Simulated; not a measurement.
Method: DFT PBE, scalar-relativistic, plane waves, PAW. The final run on the 8-atom cell used 420 eV, a Γ-centred 6×6×6 mesh, 0.02 eV smearing and no spin polarisation.

Formation energies are uncorrected and refer to the elements' standard structures at the same level.

Question: Find a candidate tetragonal semiconductor with formula Al3GaSb4, with a gap near 0.7 eV, a formation energy near −0.17 eV/atom and about 30 Å³ per atom, in a cell of 8 atoms.

Answer: Al3GaSb4, space group I-42m (No. 121). Al on a site of symmetry -4 has 4 Sb at 2.69 Å; around Al on a site of symmetry -42m lie 4 Sb at 2.70 Å; Ga has 4 Sb at 2.69 Å; Sb has 1 Ga at 2.69 Å and 3 Al at 2.69–2.70 Å.

Space group I-42m (No. 121). a = 6.222 Å, b = 6.222 Å, c = 12.445 Å, α = 90.00°, β = 90.00°, γ = 90.00°
| atom | site | symmetry | x | y | z |
| --- | --- | --- | --- | --- | --- |
| Al | 4d | -4.. | 0.0000 | 0.5000 | 0.2500 |
| Al | 2a | -42m | 0.0000 | 0.0000 | 0.0000 |
| Ga | 2b | -42m | 0.5000 | 0.5000 | 0.0000 |
| Sb | 8i | ..m | 0.2502 | 0.7498 | 0.1250 |

| Item | Value |
| --- | --- |
| Volume per atom | 30.12 Å³ |
| Density | 4.40 g/cm³ |
| Formation energy | −0.169 eV/atom |
| Gap on the 6×6×6 mesh of the 8-atom cell | 0.74 eV |

It was reached by relaxing an invented guess, and it needn't be the stable form of this composition. Other answers may fit too; this one was computed.

These runs have no spin–orbit coupling, which can matter for Sb. Kohn–Sham gaps at this level usually fall short of measured ones. The missing spin–orbit coupling can work the other way here. Symmetry constrained the relaxation, so the result can be a saddle point.

Wall times with 8 atoms in the input, where recorded: PBE single point, 10 s; PBE cell relaxation (2 runs), 86 s to 2 min each. They ran on one thread of Intel Xeon Platinum 8259CL (Skylake/Cascade Lake). Launch command: `dft run input.yaml --threads 1 --pin off --max-ram 2560MiB --backend cpu --events-out ev --progress --plain --runs-dir out`. Each time covers all that its run computed. The hosts were shared, and the program was a development build.
